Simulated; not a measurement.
This LaGe2 structure is the end of a relaxation. The cell was found from a structure generator's guess, not taken from experiment.

Computed with DFT PBE, scalar-relativistic, plane waves, PAW. Cutoff 420 eV, Γ-centred mesh, Gaussian smearing, no spin polarisation.

```xyz
3
Lattice="6.0784 0.0000 0.0000 0.0000 6.0784 0.0000 0.0000 0.0000 2.9257" Properties=species:S:1:pos:R:3 pbc="T T T"
La    0.0000    0.0000    1.4629
Ge    3.0392    0.0000    1.4629
Ge    0.0000    3.0392    1.4629
```

Formation energies are uncorrected and refer to the elements' standard structures at the same level.

Task: Find its symmetry and describe it.

Result: P4/mmm (No. 123). Conventional cell: a = 6.078 Å, c = 2.926 Å. La has 2 La at 2.93 Å and 4 Ge at 3.04 Å; Ge has 2 Ge at 2.93 Å and 2 La at 3.04 Å.

Task: How far does it lie from the elements in energy?

Result: +0.67 eV/atom. The separate elements lie lower, so it is unstable against them.

Task: Is it a metal?

Result: Yes, bands cross the Fermi level on the 8×8×16 mesh.

The last run used an 8×8×16 mesh (in the run's order of axes) for its 3-atom cell and Gaussian smearing of 0.10 eV. The cell is a metal run without spin; a magnetic state may lie lower. Symmetry constrained the relaxation, so the result can be a saddle point. Another cell of LaGe2 relaxed alike, in P6/mmm, lies 1.33 eV/atom lower, so this cell isn't the stable form at this level.

Wall time of the runs with 3 atoms in the input, where recorded: PBE single point, 2.8 s; PBE cell relaxation (4 runs), 32 s to 2.8 min each. They ran on one thread of Intel Xeon Platinum 8259CL (Skylake/Cascade Lake). Each time covers all that its run computed. The hosts were shared with other jobs. The program was a development build.
